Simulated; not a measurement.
**CaO (001) on Nb(100): work function and capacitance**

How does CaO (001) on Nb(100) act as a gate dielectric or work-function layer?

Calculated with an electronic-structure code; plane-wave DFT, PBE-D3(BJ), built-in PAW.

### 1. The structure

The cell holds 5 atoms: 5 Nb. Cell: a = 3.401 Å, b = 3.401 Å, c = 24.442 Å, α = 90.0°, β = 90.0°, γ = 90.0°. Vacuum lies along c.

### 2. The bare metal

The metal alone, strained to the film's lattice, gives the work function from which the change is counted. The dipole correction removes the false field that a one-sided slab makes across the periodic vacuum, so each face gets a flat vacuum level of its own.

File input.yaml:

```yaml
crystal:
  lattice:
    - [3.40118362, 0.0, 0.0]
    - [0.0, 3.40118362, 0.0]
    - [0.0, 0.0, 24.4424495207]
  atoms:
    - { symbol: Nb, position: [0.0, 0.0, 0.3682118681] }
    - { symbol: Nb, position: [0.5, 0.5, 0.4341059341] }
    - { symbol: Nb, position: [0.0, 0.0, 0.5] }
    - { symbol: Nb, position: [0.5, 0.5, 0.5658940659] }
    - { symbol: Nb, position: [0.0, 0.0, 0.6317881319] }
kpoints:
  mp_grid: { grid: [10, 10, 1] }
hamiltonian:
  xc: pbe
  dispersion: d3bj
scf:
  occupations: { method: fermi_dirac, width: 0.1 }
  convergence: { dr2_threshold: 1.0e-09 }
efield:
  axis: 3
  dipole_correction: true
  ramp_position: 0.97
  ramp_width: 0.06
relax:
  f_tol: 0.01
  max_steps: 90
  constraints: [{ sites: [0, 1] }]
output:
  write_potential: true
  write_density: true
  volumetric_format: npy
```

Run with:

```console
$ dft run input.yaml --threads 4 --pin off --max-ram 8192MiB --backend cpu --events-out ev --progress --plain --runs-dir out
```

Numbers of over 12 decimals in the logs are rounded to 6 here.

Output:

```text
Engine: dft, x86_64-unknown-linux-gnu
Pseudopotentials: kind: paw
Pseudopotential: Nb, paw, valence charge 13, recommended cutoff 420 eV (normal), Nb.paw
Functional definition: PBE
  parameter kappa = 0.804
  parameter beta = 0.066725
  exchange = pbe_x(kappa = kappa, mu = beta*pi^2/3)
  correlation = pbe_c(beta = beta)
Crystal: 5 atoms, lattice volume = 282.751 Å³
Basis set: ecut = 420 eV, 5557 PW (Γ), exchange–correlation on 48×48×360 points (8 copies of the dense FFT grid, shifted against one another)
Bands: 39, of which v1, the nominal top of the filled ones, is band 33 counted from 1 (32 counted from 0)
Symmetry: 8 space group operations
k-points: 21 of 100
Non-local potential: Nb, projectors of the file, l = 0: 3, l = 1: 2, l = 2: 2, l = 3: 1
PAW form: soft (Blöchl's): semilocal exchange-correlation on the pseudo side does not see the compensation charge
PAW one-centre angular grid: Nb, 590 points (default); XC on 64 Gauss nodes
Initial density: superposition of atomic densities (neutral atoms: chi_scale 0, normalization atom), corrected by the library's trained network
Initial wavefunctions: pseudopotential atomic-orbital guess
Functional: x = pbe(κ = 0.804, μ = 0.219515), c = pbe(β = 0.066725)
SCF iter   1: F=—  HF=-22760.303623 eV  |F-HF|=—  |Δ(HF+E_count)|=         —  Δρ=7.43e-3  dr2=1.97e0  ethr=1.77e-3  p=0.000 e·Å  D=1.86e-13 V/Å  ΔV_dip=-0.00 eV  dr2_dipole=2.27e-7  V_vac-E_F(+/−)=3.87/3.87 eV  ⟨swp⟩=8.6  Hψ=3885  notcnv=0
efield: sawtooth ramp at fractional position 0.9700 (set: `efield.ramp_position`, or a place that a band, a saddle search or an elastic batch's reference lends), width 0.0600; the density the first Hamiltonian is built on has a dipole p = 0.000 e·Å; the dipole correction subtracts the counter field D = 1.86e-13 V/Å, which shifts the + side's vacuum level by -0.00 eV against the − side's; the planar-averaged density in the ramp window peaks in size at 1.9e-5 e/Å³
preconditioner: auto → LDOS  [metal: Δε(μ)=0.029 eV  Ē_g=2.772 eV  σ=0.100 eV  W_gap=0.07  n_scr=52 (ndim 8)  ℏωp=11.0 eV  f_vac=0.573  D(μ)=5.75/eV (n_scr^D=26)  β→1.0]
SCF iter   2: F=—  HF=-22760.263672 eV  |F-HF|=—  |Δ(HF+E_count)|=   4.00e-2  Δρ=5.70e-3  dr2=1.10e0  ethr=1.77e-3  p=0.000 e·Å  D=6.35e-6 V/Å  ΔV_dip=-0.00 eV  dr2_dipole=5.54e-7  V_vac-E_F(+/−)=3.49/3.49 eV  ⟨swp⟩=2.7  Hψ=1095  notcnv=0
SCF iter   3: F=—  HF=-22760.229114 eV  |F-HF|=—  |Δ(HF+E_count)|=   3.46e-2  Δρ=6.56e-4  dr2=1.94e-3  ethr=1.69e-3  p=0.000 e·Å  D=3.56e-6 V/Å  ΔV_dip=-0.00 eV  dr2_dipole=4.14e-8  V_vac-E_F(+/−)=3.64/3.64 eV  ⟨swp⟩=1.7  Hψ=874  notcnv=0
SCF iter   4: F=—  HF=-22760.231072 eV  |F-HF|=—  |Δ(HF+E_count)|=   1.96e-3  Δρ=4.02e-4  dr2=1.53e-3  ethr=2.98e-6  p=0.000 e·Å  D=6.73e-7 V/Å  ΔV_dip=-0.00 eV  dr2_dipole=6.10e-10  V_vac-E_F(+/−)=3.62/3.62 eV  ⟨swp⟩=3.3  Hψ=1554  notcnv=0
SCF iter   5: F=—  HF=-22760.230988 eV  |F-HF|=—  |Δ(HF+E_count)|=   8.43e-5  Δρ=8.42e-5  dr2=2.58e-5  ethr=2.36e-6  p=0.000 e·Å  D=4.66e-7 V/Å  ΔV_dip=-0.00 eV  dr2_dipole=8.32e-11  V_vac-E_F(+/−)=3.62/3.62 eV  ⟨swp⟩=2.0  Hψ=1050  notcnv=0
SCF iter   6: F=—  HF=-22760.231000 eV  |F-HF|=—  |Δ(HF+E_count)|=   1.24e-5  Δρ=3.62e-5  dr2=2.93e-5  ethr=3.98e-8  p=0.000 e·Å  D=3.57e-8 V/Å  ΔV_dip=-0.00 eV  dr2_dipole=3.78e-15  V_vac-E_F(+/−)=3.62/3.62 eV  ⟨swp⟩=3.2  Hψ=1634  notcnv=0
SCF iter   7: F=—  HF=-22760.230995 eV  |F-HF|=—  |Δ(HF+E_count)|=   5.08e-6  Δρ=1.28e-5  dr2=9.22e-7  ethr=3.98e-8  p=-0.000 e·Å  D=-5.06e-8 V/Å  ΔV_dip=0.00 eV  dr2_dipole=8.90e-13  V_vac-E_F(+/−)=3.62/3.62 eV  ⟨swp⟩=2.3  Hψ=1094  notcnv=0
SCF iter   8: F=—  HF=-22760.231300 eV  |F-HF|=—  |Δ(HF+E_count)|=   3.05e-4  Δρ=4.41e-6  dr2=2.21e-7  ethr=1.42e-9  p=-0.000 e·Å  D=-3.83e-8 V/Å  ΔV_dip=0.00 eV  dr2_dipole=9.42e-13  V_vac-E_F(+/−)=3.62/3.62 eV  ⟨swp⟩=2.3  Hψ=1444  notcnv=0
SCF iter   9: F=—  HF=-22760.231300 eV  |F-HF|=—  |Δ(HF+E_count)|=   3.30e-8  Δρ=1.49e-6  dr2=1.02e-8  ethr=3.40e-10  p=-0.000 e·Å  D=-1.94e-8 V/Å  ΔV_dip=0.00 eV  dr2_dipole=7.67e-14  V_vac-E_F(+/−)=3.62/3.62 eV  ⟨swp⟩=2.2  Hψ=1226  notcnv=0
SCF iter  10: F=-22760.231300 eV  HF=-22760.231300 eV  |F-HF|=1.26e-9  |Δ(HF+E_count)|=   1.62e-8  Δρ=4.22e-7  dr2=7.65e-10  ethr=1.54e-12  p=-0.000 e·Å  D=-1.10e-8 V/Å  ΔV_dip=0.00 eV  dr2_dipole=1.79e-12  V_vac-E_F(+/−)=3.62/3.62 eV  ⟨swp⟩=9.4  Hψ=5751  notcnv=0
SCF 1 converged in 10 iterations: F = -22760.231300 eV  dr2 = 7.65e-10
  greatest PAW one-centre occupation: 0.998 electrons in one spin orbital (limit 2), on the Nb atom at site 1 (counted from 0), in its partial waves of l = 0
relax step   1: F+E_penalty+E_count = -22760.23129994 eV  Δ(F+E_penalty+E_count) = +0.000e0 eV  max|allowed force component| = 1.701e0 eV/Å  Δτ_max = 0.0000 Å  (10 SCF iters, accepted)
Initial density: handed on by an earlier stage of this run
Initial wavefunctions: those handed on with the density
iter 1 solved again at ethr=2.72e-3 eV; its pass at ethr=3.10e-3 eV (dr2=1.77e0 eV) is discarded
SCF iter   1: F=—  HF=-22760.564922 eV  |F-HF|=—  |Δ(HF+E_count)|=         —  Δρ=1.20e-2  dr2=2.32e0  ethr=2.72e-3  p=-0.000 e·Å  D=-2.17e-9 V/Å  ΔV_dip=0.00 eV  dr2_dipole=5.20e-1  V_vac-E_F(+/−)=3.70/3.70 eV  ⟨swp⟩=1.0  Hψ=3041  notcnv=0
efield: sawtooth ramp at fractional position 0.9700 (set: `efield.ramp_position`, or a place that a band, a saddle search or an elastic batch's reference lends), width 0.0600; the density the first Hamiltonian is built on has a dipole p = -0.000 e·Å; the dipole correction subtracts the counter field D = -2.17e-9 V/Å, which shifts the + side's vacuum level by +0.00 eV against the − side's; the planar-averaged density in the ramp window peaks in size at 6.3e-7 e/Å³
preconditioner: auto → LDOS  [metal: Δε(μ)=0.041 eV  Ē_g=2.817 eV  σ=0.100 eV  W_gap=0.10  n_scr=52 (ndim 8)  ℏωp=11.0 eV  f_vac=0.578  D(μ)=5.37/eV (n_scr^D=18)  β→1.0]
SCF iter   2: F=—  HF=-22760.475361 eV  |F-HF|=—  |Δ(HF+E_count)|=   8.96e-2  Δρ=5.57e-3  dr2=2.13e-1  ethr=2.72e-3  p=0.001 e·Å  D=3.42e-4 V/Å  ΔV_dip=-0.01 eV  dr2_dipole=1.52e-3  V_vac-E_F(+/−)=3.64/3.65 eV  ⟨swp⟩=2.2  Hψ=1239  notcnv=0
SCF iter   3: F=—  HF=-22760.453741 eV  |F-HF|=—  |Δ(HF+E_count)|=   2.16e-2  Δρ=1.81e-3  dr2=2.79e-2  ethr=3.27e-4  p=0.001 e·Å  D=9.47e-4 V/Å  ΔV_dip=-0.02 eV  dr2_dipole=9.24e-4  V_vac-E_F(+/−)=3.63/3.65 eV  ⟨swp⟩=2.3  Hψ=1316  notcnv=0
SCF iter   4: F=—  HF=-22760.450946 eV  |F-HF|=—  |Δ(HF+E_count)|=   2.79e-3  Δρ=3.09e-4  dr2=8.70e-4  ethr=4.30e-5  p=0.002 e·Å  D=1.51e-3 V/Å  ΔV_dip=-0.04 eV  dr2_dipole=9.48e-5  V_vac-E_F(+/−)=3.60/3.64 eV  ⟨swp⟩=2.4  Hψ=1138  notcnv=0
[...]
SCF iter   8: F=—  HF=-22760.481372 eV  |F-HF|=—  |Δ(HF+E_count)|=   2.97e-4  Δρ=5.35e-6  dr2=2.16e-7  ethr=2.39e-9  p=0.003 e·Å  D=1.77e-3 V/Å  ΔV_dip=-0.04 eV  dr2_dipole=9.96e-10  V_vac-E_F(+/−)=3.62/3.66 eV  ⟨swp⟩=2.3  Hψ=1360  notcnv=0
SCF iter   9: F=—  HF=-22760.481372 eV  |F-HF|=—  |Δ(HF+E_count)|=   1.03e-7  Δρ=1.53e-6  dr2=9.54e-9  ethr=3.32e-10  p=0.003 e·Å  D=1.74e-3 V/Å  ΔV_dip=-0.04 eV  dr2_dipole=1.14e-10  V_vac-E_F(+/−)=3.62/3.66 eV  ⟨swp⟩=2.1  Hψ=1150  notcnv=0
SCF iter  10: F=—  HF=-22760.481372 eV  |F-HF|=—  |Δ(HF+E_count)|=   2.03e-8  Δρ=5.95e-7  dr2=1.92e-9  ethr=1.54e-12  p=0.003 e·Å  D=1.73e-3 V/Å  ΔV_dip=-0.04 eV  dr2_dipole=3.85e-11  V_vac-E_F(+/−)=3.62/3.66 eV  ⟨swp⟩=9.5  Hψ=5750  notcnv=0
SCF iter  11: F=-22760.481372 eV  HF=-22760.481372 eV  |F-HF|=3.13e-10  |Δ(HF+E_count)|=   2.52e-9  Δρ=1.62e-7  dr2=1.48e-10  ethr=1.54e-12  p=0.003 e·Å  D=1.73e-3 V/Å  ΔV_dip=-0.04 eV  dr2_dipole=1.08e-13  V_vac-E_F(+/−)=3.62/3.66 eV  ⟨swp⟩=8.2  Hψ=4870  notcnv=0
SCF 3 converged in 11 iterations: F = -22760.481372 eV  dr2 = 1.48e-10
relax step   3: F+E_penalty+E_count = -22760.48137242 eV  Δ(F+E_penalty+E_count) = -3.019e-2 eV  max|allowed force component| = 3.173e-1 eV/Å  Δτ_max = 0.1944 Å  (11 SCF iters, accepted)
[...]
relax step   4: F+E_penalty+E_count = -22760.49415262 eV  Δ(F+E_penalty+E_count) = -1.278e-2 eV  max|allowed force component| = 6.537e-2 eV/Å  Δτ_max = 0.0771 Å  (10 SCF iters, accepted)
SCF iter   1: F=—  HF=-22760.494312 eV  |F-HF|=—  |Δ(HF+E_count)|=         —  Δρ=5.86e-4  dr2=3.44e-3  ethr=1.40e-4  p=0.003 e·Å  D=2.10e-3 V/Å  ΔV_dip=-0.05 eV  dr2_dipole=2.25e-4  V_vac-E_F(+/−)=3.60/3.65 eV  ⟨swp⟩=1.9  Hψ=1202  notcnv=0
efield: sawtooth ramp at fractional position 0.9700 (set: `efield.ramp_position`, or a place that a band, a saddle search or an elastic batch's reference lends), width 0.0600; the density the first Hamiltonian is built on has a dipole p = 0.003 e·Å; the dipole correction subtracts the counter field D = 2.10e-3 V/Å, which shifts the + side's vacuum level by -0.05 eV against the − side's; the planar-averaged density in the ramp window peaks in size at 2.8e-7 e/Å³
preconditioner: auto → LDOS  [metal: Δε(μ)=0.037 eV  Ē_g=2.839 eV  σ=0.100 eV  W_gap=0.09  n_scr=52 (ndim 8)  ℏωp=11.0 eV  f_vac=0.585  D(μ)=5.37/eV (n_scr^D=18)  β→1.0]
SCF iter   2: F=—  HF=-22760.494196 eV  |F-HF|=—  |Δ(HF+E_count)|=   1.16e-4  Δρ=2.83e-4  dr2=1.24e-3  ethr=5.30e-6  p=0.004 e·Å  D=2.35e-3 V/Å  ΔV_dip=-0.06 eV  dr2_dipole=2.70e-5  V_vac-E_F(+/−)=3.59/3.65 eV  ⟨swp⟩=2.0  Hψ=1037  notcnv=0
SCF iter   3: F=—  HF=-22760.494148 eV  |F-HF|=—  |Δ(HF+E_count)|=   4.75e-5  Δρ=8.75e-5  dr2=1.30e-4  ethr=1.91e-6  p=0.003 e·Å  D=2.08e-3 V/Å  ΔV_dip=-0.05 eV  dr2_dipole=1.66e-5  V_vac-E_F(+/−)=3.60/3.65 eV  ⟨swp⟩=2.0  Hψ=1044  notcnv=0
SCF iter   4: F=—  HF=-22760.494138 eV  |F-HF|=—  |Δ(HF+E_count)|=   1.04e-5  Δρ=2.19e-5  dr2=3.22e-6  ethr=2.00e-7  p=0.003 e·Å  D=2.09e-3 V/Å  ΔV_dip=-0.05 eV  dr2_dipole=4.70e-7  V_vac-E_F(+/−)=3.60/3.65 eV  ⟨swp⟩=2.1  Hψ=1091  notcnv=0
SCF iter   5: F=—  HF=-22760.494438 eV  |F-HF|=—  |Δ(HF+E_count)|=   3.00e-4  Δρ=5.29e-6  dr2=1.35e-7  ethr=4.96e-9  p=0.003 e·Å  D=2.06e-3 V/Å  ΔV_dip=-0.05 eV  dr2_dipole=2.16e-9  V_vac-E_F(+/−)=3.60/3.65 eV  ⟨swp⟩=3.2  Hψ=1397  notcnv=0
SCF iter   6: F=—  HF=-22760.494438 eV  |F-HF|=—  |Δ(HF+E_count)|=   1.20e-7  Δρ=2.26e-6  dr2=4.50e-8  ethr=2.07e-10  p=0.003 e·Å  D=2.04e-3 V/Å  ΔV_dip=-0.05 eV  dr2_dipole=9.87e-9  V_vac-E_F(+/−)=3.60/3.65 eV  ⟨swp⟩=2.6  Hψ=1352  notcnv=0
SCF iter   7: F=—  HF=-22760.494438 eV  |F-HF|=—  |Δ(HF+E_count)|=   1.84e-8  Δρ=1.04e-6  dr2=1.12e-8  ethr=6.92e-11  p=0.003 e·Å  D=2.03e-3 V/Å  ΔV_dip=-0.05 eV  dr2_dipole=1.30e-9  V_vac-E_F(+/−)=3.60/3.65 eV  ⟨swp⟩=2.3  Hψ=1117  notcnv=0
SCF iter   8: F=—  HF=-22760.494438 eV  |F-HF|=—  |Δ(HF+E_count)|=   3.65e-9  Δρ=3.91e-7  dr2=2.00e-9  ethr=1.73e-11  p=0.003 e·Å  D=2.03e-3 V/Å  ΔV_dip=-0.05 eV  dr2_dipole=1.57e-10  V_vac-E_F(+/−)=3.60/3.65 eV  ⟨swp⟩=1.9  Hψ=937  notcnv=0
SCF iter   9: F=-22760.494438 eV  HF=-22760.494438 eV  |F-HF|=5.82e-11  |Δ(HF+E_count)|=  2.55e-11  Δρ=8.80e-8  dr2=5.16e-11  ethr=1.54e-12  p=0.003 e·Å  D=2.03e-3 V/Å  ΔV_dip=-0.05 eV  dr2_dipole=9.93e-13  V_vac-E_F(+/−)=3.60/3.65 eV  ⟨swp⟩=8.3  Hψ=4850  notcnv=0
SCF 5 converged in 9 iterations: F = -22760.494438 eV  dr2 = 5.16e-11
relax step   5: F+E_penalty+E_count = -22760.49443846 eV  Δ(F+E_penalty+E_count) = -2.858e-4 eV  max|allowed force component| = 2.801e-3 eV/Å  Δτ_max = 0.0105 Å  (9 SCF iters, accepted)
NSCF: frozen V_eff on 21 k-points
the band table was solved once a step of the walk had ended and its energy, with any forces and stress, was formed, with the checks that follow a solve (3564 applications of the Hamiltonian). They found nothing against the state; the energy, forces and stress were not computed again (output.eigenvalues in the input reference)
WARN: The output density's exchange-correlation potential varies sharply where the density is thin. Do not read a vacuum level from v_tot or v_xc, or from such a field of the output density. On a cell that repeats whose density bears no net charge and no dipole along the vacuum's axis use v_es (v_loc + v_h of the components); under efield.dipole_correction with no amplitude use v_es + v_field, which holds any externa [...]
SCF converged after 9 iterations
Free energy (F): -22760.494438 eV
Harris-Foulkes:  -22760.494438 eV  (|F-HF|=5.82e-11)
Internal energy: -22760.309743 eV  (E = F + TS)
E sigma→0 (E₀):  -22760.402091 eV
Entropy (-TS):   -0.184696 eV (-36.939 meV/atom)
Fermi energy:    3.369714 eV
Dipole field:    D = 0.002028 V/Å  (p = 0.003169 e·Å, saw-weighted, corrected)
Work function:   Φ+ = 3.6021 eV   Φ− = 3.6516 eV
Levels:          The Fermi level and band energies are counted from a zero that moves with the ramp; work functions are not
--- Per-component energies (eV) ---
  E_band       = -1288.490030
  E_kinetic    = 1963.379382
  E_local      = -66573.011580  (includes V_loc(G=0)·N_el)
  E_nonlocal   = 601.906873
  E_hartree    = 32157.237308
  E_xc         = -871.823289
  E_vxc        = -1056.748951  (∫ρ·V_xc dr)
  E_paw        = -15367.286999  (= ΣΔE_a)
  E_vpaw       = -538.500745  (= ΣTr[D̂ρ^β])
  E_aug_tail   = 0.000033  (compensation charges beyond the density's cutoff)
  E_efield     = 0.000003  (sawtooth field / dipole correction)
  E_vefield    = 0.009553  (∫n·V_field dr)
  E_ewald      = 25331.791497
  E_disp       = -2.502970  (pairwise vdW)
  E_smearing   = -0.184696  (= −TS)
  E_closure    = 0.000000  (closes the sum)
  Σ components = -22760.494438   (vs F -22760.494438, Δ=0.00e0)
--- Forces (eV/Å), atoms counted from 1 ---
  atom   1  Nb    -0.00000000     0.00000000     1.70485379
  atom   2  Nb    -0.00000000     0.00000000    -1.70242119
  atom   3  Nb     0.00000000     0.00000000    -0.00280071
  atom   4  Nb    -0.00000000     0.00000000     0.00225077
  atom   5  Nb    -0.00000000     0.00000000    -0.00187912
  max |Σ_I F_I| component: 3.54e-6 eV/Å
--- Band table (eV; the first three rows and the last of 21) ---
  k-point 0: bands = [... 29 lower, 3.5588, 3.6374, 3.6374, 3.6799, 3.7437, 3.7437, 3.8924, 4.1254, ... 2 higher]
  k-point 1: bands = [... 29 lower, 3.1218, 3.1968, 3.5191, 3.5963, 3.8032, 3.9195, 3.9991, 4.3384, ... 2 higher]
  k-point 2: bands = [... 29 lower, 2.6283, 2.8797, 3.1941, 3.2841, 3.7355, 3.9321, 4.3508, 4.6881, ... 2 higher]
  k-point 20: bands = [... 29 lower, 2.5530, 2.5530, 3.2873, 3.2873, 5.1706, 5.3141, 5.3141, 5.3760, ... 2 higher]
--- Relaxed structure (5 steps of the walk, 5 accepted, 0 SCFs on fresh bases) ---
  F+E_penalty+E_count = -22760.49443846 eV   max|allowed force component| = 2.801e-3 eV/Å
  atoms:
    - { symbol: Nb, position: [0.0, 0.0, 0.3682118681] }
    - { symbol: Nb, position: [0.5, 0.5, 0.434106] }
    - { symbol: Nb, position: [0, 0.0, 0.497595] }
    - { symbol: Nb, position: [0.5, 0.5, 0.565291] }
    - { symbol: Nb, position: [0, 0.0, 0.619983] }
```

It took 99 s on 4 threads of AMD EPYC (Zen 3), shared host; peak memory 0.68 GiB.

The steps of the relaxation:

```
step  energy less that of the first step (eV)  largest force component (eV/Å)
   1                                   0.0000                          1.7010
   2                                  -0.2199                          0.7112
   3                                  -0.2501                          0.3173
   4                                  -0.2629                          0.0654
   5                                  -0.2631                          0.0028
```

Forces are held to the 8 operations that the run works with; a distortion that breaks them can't arise in this run.

The atoms that moved most (Å):

```
atom     dx     dy      dz  length
 Nb5  0.000  0.000  -0.289   0.289
 Nb3  0.000  0.000  -0.059   0.059
 Nb4  0.000  0.000  -0.015   0.015
```

Numbers from this step:

| Item | Value |
| --- | --- |
| energy at zero smearing | -22760.4021 eV |
| work function, upper face | 3.602 eV |
| work function, lower face | 3.652 eV |
| dipole along the normal | 0.003169 e·Å |
| step between the vacuum levels | -0.04957 eV |

Running mean over 1.611 and then 2.405 Å of the planar mean; the ramp of the sawtooth is left out. Electron's electrostatic potential energy less the Fermi level against z:

```
z (Å)  electron's electrostatic potential energy less the Fermi level (eV)
  3.0                                                                 3.65
  3.5                                                                 3.65
  4.0                                                                 3.65
  4.5                                                                 3.64
  5.0                                                                 3.62
  5.5                                                                 3.57
  6.0                                                                 3.42
  6.5                                                                 2.98
  7.0                                                                 1.81
  7.5                                                               -0.324
  8.0                                                                -3.05
  8.5                                                                -5.81
  9.0                                                                -8.21
  9.5                                                                -9.81
 10.0                                                                -10.5
 10.5                                                                -10.7
 11.0                                                                -10.8
 11.5                                                                -10.8
 12.0                                                                -10.7
 12.5                                                                -10.6
 13.0                                                                -10.8
 13.5                                                                -11.3
 14.0                                                                -11.6
 14.5                                                                -11.4
 15.0                                                                -10.0
 15.5                                                                -7.46
 16.0                                                                -4.24
 16.5                                                                -1.15
 17.0                                                                 1.28
 17.5                                                                 2.73
 18.0                                                                 3.31
 18.5                                                                 3.50
 19.0                                                                 3.57
 19.5                                                                 3.59
 20.0                                                                 3.60
 20.5                                                                 3.60
 21.0                                                                 3.60
```

The relaxation took 5 steps and lowered the energy by 0.26 eV; the largest force on the free atoms ends at 0.0028 eV/Å.

The work function of the upper face is 3.60 eV.

[end of part 1 of 5]

[Logs are printed without paths, hosts, clocks, repeated set-up lines and the standing remarks that a program may print on its own settings, such as how far it seeks lower states.]

[Hosts, paths, dates, database ids (printed as entryN), source tags and the programs' standing remarks are cut or masked in the printed files.]

[Maps of the electrostatic potential energy from the program leave out the sawtooth potential of an applied field or a dipole correction, so their vacuum need not be flat; planar profiles and work functions include it.]
